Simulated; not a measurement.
Input

```yaml
crystal:
  lattice:
    - [2.3575839339, 0.0, 0.0]
    - [0.0, 2.3575839339, 0.0]
    - [0.0, 0.0, 2.3575839339]
  atoms:
    - { symbol: Cr, position: [0.0, 0.0, 0.0] }
hamiltonian:
  xc: rpbe
  pseudopotentials:
    kind: paw
    paw:
      Cr: "pseudopotentials/Cr.paw"
basis:
  ecutwfc: 420
  fft_grid_basis: typed
kpoints:
  mp_grid: { grid: [22, 22, 22], shift: [0, 0, 0] }
magnetization:
  spin_polarized: false
scf:
  occupations: { method: fermi_dirac, width: 0.1 }
```

and its output:

```
Engine: dft, aarch64-unknown-linux-gnu
Pseudopotentials: kind: paw
Pseudopotential: Cr, paw, valence charge 14, recommended cutoff 420 eV (normal) 
Functional definition: RPBE
  parameter kappa = 0.804
  parameter beta = 0.06672455060314922
  exchange = rpbe_x(kappa = kappa, mu = beta*pi^2/3)
  correlation = pbe_c(beta = beta)
Crystal: 1 atoms, lattice volume = 13.104 Å³
Basis set: ecut = 420 eV, 251 PW (Γ)
Bands: 11, of which v1, the nominal top of the filled ones, is band 7 counted from 1 (6 counted from 0)
Symmetry: 48 space group operations
Space group: Pm-3m (ITA 221), of the structure as read, at distance tolerance 2.4e-5 Å
k-points: 364 of 10648
Non-local potential: Cr, projectors of the file, l = 0: 3, l = 1: 2, l = 2: 3, l = 3: 1
PAW form: soft (Blöchl's): semilocal exchange-correlation on the pseudo side does not see the compensation charge
PAW frozen core: Cr, regenerated for the run's functional, and the local potential with it (the file was generated under x = pbe(κ = 0.804, μ = 0.2195149727645171), c = pbe(β = 0.06672455060314922))
PAW one-centre angular grid: Cr, 590 points (default); XC on 64 Gauss nodes
Initial density: superposition of atomic densities (neutral atoms: chi_scale 0, normalization atom), corrected by the library's trained network
Initial wavefunctions: pseudopotential atomic-orbital guess
Functional: x = rpbe, c = pbe(β = 0.06672455060314922)
SCF iter   1: F=—  HF=-3381.230236 eV  |F-HF|=—  |Δ(HF+E_count)|=         —  Δρ=6.28e-3  dr2=1.97e-3  ethr=1.77e-3  ⟨swp⟩=3.8  Hψ=19276  notcnv=0
SCF iter   2: F=—  HF=-3381.230768 eV  |F-HF|=—  |Δ(HF+E_count)|=   5.32e-4  Δρ=3.64e-3  dr2=5.27e-4  ethr=1.40e-5  ⟨swp⟩=1.0  Hψ=6916  notcnv=0
SCF iter   3: F=—  HF=-3381.231208 eV  |F-HF|=—  |Δ(HF+E_count)|=   4.40e-4  Δρ=1.72e-3  dr2=3.00e-4  ethr=3.76e-6  ⟨swp⟩=2.9  Hψ=6468  notcnv=0
SCF iter   4: F=—  HF=-3381.231128 eV  |F-HF|=—  |Δ(HF+E_count)|=   7.97e-5  Δρ=2.62e-4  dr2=4.62e-6  ethr=2.15e-6  ⟨swp⟩=2.6  Hψ=6316  notcnv=0
SCF iter   5: F=—  HF=-3381.231131 eV  |F-HF|=—  |Δ(HF+E_count)|=   3.13e-6  Δρ=7.03e-5  dr2=4.05e-7  ethr=3.30e-8  ⟨swp⟩=2.3  Hψ=5609  notcnv=0
SCF iter   6: F=-3381.231131 eV  HF=-3381.231131 eV  |F-HF|=7.49e-10  |Δ(HF+E_count)|=   9.07e-8  Δρ=2.74e-6  dr2=6.67e-10  ethr=7.14e-10  ⟨swp⟩=2.3  Hψ=8212  notcnv=0
SCF 1 converged in 6 iterations: F = -3381.231131 eV  dr2 = 6.67e-10
SCF converged after 6 iterations
Free energy (F): -3381.231131 eV
Harris-Foulkes:  -3381.231131 eV  (|F-HF|=7.49e-10)
Internal energy: -3381.185084 eV  (E = F + TS)
E sigma→0 (E₀):  -3381.208108 eV
Entropy (-TS):   -0.046047 eV (-46.047 meV/atom)
Fermi energy:    16.942988 eV
--- Per-component energies (eV) ---
  E_band       = -177.134599
  E_kinetic    = 343.975625
  E_local      = -1351.238603  (includes V_loc(G=0)·N_el)
  E_nonlocal   = 80.303097
  E_hartree    = 584.935048
  E_xc         = -139.363262
  E_vxc        = -177.470743  (∫ρ·V_xc dr)
  E_paw        = -1201.441884  (= ΣΔE_a)
  E_vpaw       = -242.573081  (= ΣTr[D̂ρ^β])
  E_aug_tail   = 0.000266  (compensation charges beyond the density's cutoff)
  E_ewald      = -1698.304594
  E_core_change = -0.050776  (= ΣΔE_core)
  E_smearing   = -0.046047  (= −TS)
  E_closure    = 0.000000  (closes the sum)
  Σ components = -3381.231131   (vs F -3381.231131, Δ=0.00e0)
```

Run time: the run behind this needed 1.2 s of wall time on 2 threads (processor not recorded). The program was a development build.
